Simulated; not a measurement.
# Phases of ZrO₂ at 0.015 GPa

Structure types of ZrO₂ are relaxed in primitive cells with their symmetry kept at 0.015 GPa, on PAW files; LAPW relaxes the small cells further and takes the PAW cell for the others (marked *). The enthalpy is E + pV at zero temperature, without zero-point motion. Only the types listed were tried, and differences under about 5 meV/atom are mesh noise. The real phase may be another.

All numbers are PBE results (scalar-relativistic) from the program, with Fermi–Dirac smearing of 0.08 eV, no spin polarisation. Methods: LAPW: all electrons, basis error target 0.5 meV/atom; PAW: frozen-core files, cutoff 420 eV.

k meshes: fluorite 11×11×11, rutile 7×7×10, CdI2 12×12×7.

Q: Order the types by LAPW enthalpy, lowest first.
A. fluorite
B. rutile
C. CdI2

A: B (0 meV/atom), A (27 meV/atom), C (175 meV/atom).

```
start type           ends as          a, b, c (Å)  V (Å³/atom)  H − H(lowest), LAPW (meV/atom)  same, PAW
  fluorite   fluorite, Fm-3m  5.116, 5.116, 5.116        11.16                            26.5       27.0
   rutile*  rutile, P4_2/mnm  4.901, 4.901, 3.264        13.07                             0.0        0.0
      CdI2       CdI2, P-3m1  3.277, 3.277, 5.571        17.27                           175.4      175.3
```

Q: Would fluorite gain on rutile at higher pressure?

A: Yes: dH/dp = V, and its volume is smaller by 1.91 Å³/atom. Held constant, that would close the gap after about 2.2 GPa more, a rough figure, since the volume difference changes with pressure.

Timing: 6 timed runs behind this (inputs of 3 to 6 atoms) needed 5.8 s to 3.7 min of wall time each (median 85 s), on 2 threads of Intel Xeon at 2.5 GHz (Skylake/Cascade Lake). Launch command: `dft run input.yaml --threads 2 --pin off --max-ram 5120MiB --backend cpu --events-out ev --progress --plain --runs-dir out`. The hosts were shared with other jobs. The program was a development build.
